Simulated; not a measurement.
# Cd2SO (Pna2_1) at 2 levels of theory

One geometry, relaxed with PBE; plane waves with PAW potentials, scalar-relativistic. No spin polarisation. Gaps are the least over mesh and band path; pressure is positive in compression.

```
Cd S O
1.0
     6.79581    0.00000    0.00000
     0.00000    7.79686    0.00000
     0.00000    0.00000    6.31530
Cd S O
8 4 4
Cartesian
  6.4213 6.9791 5.3796
  6.0489 2.7553 5.7224
  3.0234 4.7162 5.3796
  2.6510 1.1431 5.7224
  0.3745 0.8178 2.2219
  0.7469 5.0415 2.5647
  3.7724 3.0806 2.2219
  4.1448 6.6538 2.5647
  6.1430 2.9633 3.1567
  2.7451 0.9352 3.1567
  4.0507 6.8617 6.3143
  0.6528 4.8336 6.3143
  0.5040 0.9983 0.0013
  3.9019 2.9002 0.0013
  6.2918 6.7986 3.1590
  2.8939 4.8967 3.1590
```

```json
{"level": "PBE", "cutoff (eV)": "420", "k mesh": "6×6×6", "gap (eV)": "0.48", "pressure (GPa)": "0.0"}
```

Task: What comes out on the same cell with r2SCAN?

Result:
| level | cutoff (eV) | k mesh | gap (eV) | pressure (GPa) |
| --- | --- | --- | --- | --- |
| r2SCAN | 500 | 6×6×6 | 0.88 | -2.4 |

The cell was found from a proposed guess, not taken from experiment.

Wall time of the runs with 16 atoms in the input, where recorded: PBE cell relaxation (2 runs), 36 s to 5 min each; PBE single point, 10 min; r2SCAN single point, 16 min. They ran on one thread of AMD EPYC 9R45 (Zen 5). Each time covers all that its run computed. The hosts were shared, so the times are rough. The program was a development build.
